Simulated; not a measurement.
## Property card for SnGe$_{3}$Te$_{4}$

Computed with DFT PBE, scalar-relativistic, plane waves, PAW.

Cutoff 420 eV; k points 10×10×10 on the computed 8-atom cell (Γ-centred); Gaussian smearing, width 0.10 eV; no spin polarisation.

The structure is relaxed at this level of theory with its symmetry kept, and needn't be the ground state of this composition.

Space group I4/mmm (No. 139), tetragonal, a = 6.122 Å, c = 12.228 Å. Around Sn lie 6 Te at 3.06–3.14 Å; Ge on a site of symmetry -4m2 is surrounded by 6 Te at 3.06 Å; Ge on a site of symmetry 4/mmm has 6 Te at 2.97–3.06 Å; around Te on a site of symmetry mmm lie 4 Ge at 3.06 Å and 2 Sn at 3.06 Å; Te on a site of symmetry 4mm has 5 Ge at 2.97–3.06 Å and 1 Sn at 3.14 Å.

```json
{"Volume per atom": "28.64 Å³", "Formation energy from the elements' standard states (uncorrected)": "-0.108 eV/atom", "Kohn–Sham band gap": "zero, with almost no states at the Fermi level", "Density of states at the Fermi level": "0.0 states/eV per cell", "Orbital (Löwdin) character within 0.5 eV of the Fermi level": "Ge 4p 63 %, Te 5p 15 %, Sn 5p 8 %", "Bader charge by site (e)": "Sn (1 in the cell) 0.65, Ge (2 in the cell) 0.43, Ge (1 in the cell) 0.42, Te (2 in the cell) -0.50, Te (2 in the cell) -0.47"}
```

Spin-orbit coupling is left out, which matters for the bands of heavy elements.

Another cell of SnGe3Te4 relaxed alike, in R3m, lies 16 meV/atom lower, so this cell isn't the stable form at this level.

The cell was found from a structure generator's guess, not taken from experiment. Löwdin shares on free-atom orbitals overweight diffuse shells.

Wall-clock times with 8 atoms in the input, where recorded: PBE cell relaxation (2 runs), 56 s to 1.7 min each; PBE single point, 3.2 min. They ran on one thread of Intel Xeon 6975P-C (Granite Rapids). Launch command: `dft run input.yaml --threads 1 --pin off --max-ram 2560MiB --backend cpu --events-out ev --progress --plain --runs-dir out`. The times give a sense of scale, and aren't a controlled comparison. The hosts were shared with other jobs. The program was a development build.
